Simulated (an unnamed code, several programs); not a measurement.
Ba₂SeO as one 4-atom ordering (R-3m) on the rocksalt lattice, relaxed with PBE in the unnamed code (plane waves, PAW): the symmetry is R-3m (No. 166, trigonal); a = 4.282 Å, c = 21.469 Å in the conventional setting, 28.40 Å³ an atom. O has 6 Ba at 2.90 Å; Se has 6 Ba at 3.22 Å; Ba has 3 O at 2.90 Å and 3 Se at 3.22 Å. The cell was then scaled with its shape and fractional coordinates held, which makes it stiffer than a relaxed compression. Simulation only: spin-unpolarised, and no claim that this is the phase found in nature.

```csv
V (Å³/atom),E (meV/atom)
26.699,17.22
28.403,0.00
29.255,3.65
30.107,13.84
```

(1) Pass a cubic E = c₀ + c₁u + c₂u² + c₃u³, with u = V − 28.616 Å³, through these points.

(2) Where is the minimum, and what bulk modulus follows?

(3) Predict the energy and the pressure at the withheld volume, 27.551 Å³.

Results:

(1) c₀ = 0.23, c₁ = +2.200, c₂ = 5.138, c₃ = -0.3301 (meV and Å³).

(2) dE/du = 0 at u = -0.210, so V₀ = 28.41 Å³. B = V₀ d²E/dV² = 28.41 × (2c₂ + 6c₃u) = 28.41 × 10.691 = 304 meV/Å³, and 1 meV/Å³ is 0.16022 GPa: 49 GPa. A third-order Birch-Murnaghan fit to all five points gives 28.40 Å³ and 48 GPa.

(3) With u = -1.065: E ≈ 4.11 meV and P = −dE/dV ≈ +1.58 GPa. The run gives 4.05 meV and, from its stress, +1.57 GPa.

Timing: 5 of the runs behind this (PBE single point; inputs of 4 atoms) took 3 to 3.6 s of wall time each (median 3.5 s), on 2 threads of Arm Neoverse V1. Launch command: `dft run input.yaml --threads 2 --pin off --max-ram 2764MiB --backend cpu --events-out ev --progress --plain --runs-dir out`. The hosts were shared, so the times are rough. The unnamed code was a development build.
